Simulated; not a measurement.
**AgBiSCl$_{2}$: reading a single point**

```
Bi Cl Ag S
1.0
     4.05666    0.00000    0.00000
     2.02833   -6.53421    0.00000
     0.00000    0.00000   -8.78689
Bi Cl Ag S
2 4 2 2
Cartesian
  2.0283 -2.6176 -6.5902
  4.0567 -3.9166 -2.1967
  2.0283 -1.9290 -3.8509
  4.0567 -4.6052 -8.2443
  4.0567 -4.6052 -4.9360
  2.0283 -1.9290 -0.5426
  0.0000 0.0000 -4.3934
  0.0000 0.0000 0.0000
  4.0567 -0.8198 -6.5902
  2.0283 -5.7144 -2.1967
```

Single point with PBE, no spin polarisation. Cutoff 420 eV, PAW datasets, 9×9×4 Γ-centred k mesh, fermi-dirac filling (width 0.1 eV).

Stress: The pressure is 3.6 GPa (compression positive), so with the atoms held at these fractions the cell would first expand; the forces are large, so a full relaxation may end otherwise. The principal stresses 2.0, 3.3, 5.4 GPa differ, so its shape would change too.
Forces: The largest is on S9 (and as large on other atoms): 1.09 eV/Å, components (0.00, -1.09, 0.00). It makes 110° with the line to a nearest neighbour, Ag7 at 2.34 Å.
Contacts: Ag–S at 2.34 Å: least valence density 0.59 e/Å³ and ELF 0.29 there. Bi–S at 2.71 Å: least valence density 0.39 e/Å³ and ELF 0.47 there. Bi–Cl at 2.82 Å: least valence density 0.28 e/Å³ and ELF 0.28 there. Both are smooth PAW fields, read partly inside the augmentation spheres.
Formation energy: -0.58 eV an atom against the elements' usual phases (free molecules for gases, crystals otherwise, with no correction for O₂ or N₂), so it is bound against them; other compounds may still compete. Relaxing would lower it.
Electronic structure: The gap is 0.59 eV, direct at the points sampled. A semilocal functional usually gives too small a gap.

Origin: a known structure type with other elements, at an estimated volume, so it need not be a known compound. Caveats: no spin-orbit coupling, which can shift this gap by tenths of an eV.

Run time: the run behind this (10 atoms in its input) took 3.1 min of wall time on one thread (processor not recorded). The program was a development build.
